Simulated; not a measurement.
## The Bi–P system

Theory: DFT PBE, scalar-relativistic, plane waves, PAW. All cells share a 420 eV cutoff and Γ-centred k meshes spaced at most about 0.3 Å⁻¹ (about 0.25 or finer for metals, 2π included). No spin polarisation.

The zero of energy is the elements' standard structures at the same level; no fitted shifts are applied. The references include black phosphorus.

All energies are static (0 K, no zero-point motion). No dispersion correction is applied, so the spacing and binding between layers, chains or molecules are poorly described (BiP Cmcm). These runs have no spin–orbit coupling, which can matter for Bi. In Bi2P C2/m, BiP2 R-3m, BiP4 Im-3m, BiP6 Fm-3m an odd number of electrons in the primitive cell allows no gap without spin; a larger cell or a magnetic state could open one. The reference form of P is held partly by dispersion forces, which this level lacks.

Database cells and invented structures were relaxed alike (other known phases may be missing); the table has the lowest at each composition. The lowest database cell of P (-0.001) lies slightly below the reference, and the hull starts from that value.

| phase | lowest structure | reached from | V (Å³/atom) | ΔE_f (eV/atom) | above hull (eV/atom) | gap on mesh (eV) |
| --- | --- | --- | --- | --- | --- | --- |
| Bi3P | P6_3/mmc (No. 194) | Na3As type (P6_3/mmc) | 28.9 | 0.320 | 0.320 | 0.00 |
| Bi2P | C2/m (No. 12) | anti-CuCl2 type (C2/m) | 27.6 | 0.177 | 0.177 | 0.00 |
| Bi3P2 | R-3c (No. 167) | anti-corundum type (R-3c) | 27.9 | 0.283 | 0.283 | 0.00 |
| BiP | Cmcm (No. 63) | random cell with space group Ama2 | 26.3 | 0.080 | 0.080 | 0.00 |
| BiP2 | R-3m (No. 166) | 4-, 6-connected net, elements by coordination | 27.4 | 0.216 | 0.217 | 0.00 |
| Bi2P5 | Fd-3m (No. 227) | 4-, 6-connected net, elements by coordination | 24.3 | 0.393 | 0.393 | 0.00 |
| BiP3 | Fm-3m (No. 225) | BiF3 (D0_3) type (Fm-3m) | 19.2 | 0.711 | 0.711 | 0.00 |
| BiP4 | Im-3m (No. 229) | Hg4Pt type (Im-3m) | 24.9 | 1.212 | 1.212 | 0.00 |
| BiP6 | Fm-3m (No. 225) | ordered vacancies on the cation sites of rhenium trioxide | 28.4 | 0.784 | 0.784 | 0.00 |

No compound lies below the elements; the nearest is BiP at 0.080 eV/atom.

BiP in this cell would release 80 meV/atom by parting into 50.0 % Bi + 50.0 % P (shares of atoms). Bi2P in this cell would release 177 meV/atom by parting into 66.7 % Bi + 33.3 % P (shares of atoms). BiP2 in this cell would release 217 meV/atom by parting into 33.3 % Bi + 66.7 % P (shares of atoms). Some structure types and database cells were kept out of the candidates from the start, so a known form may be missing.
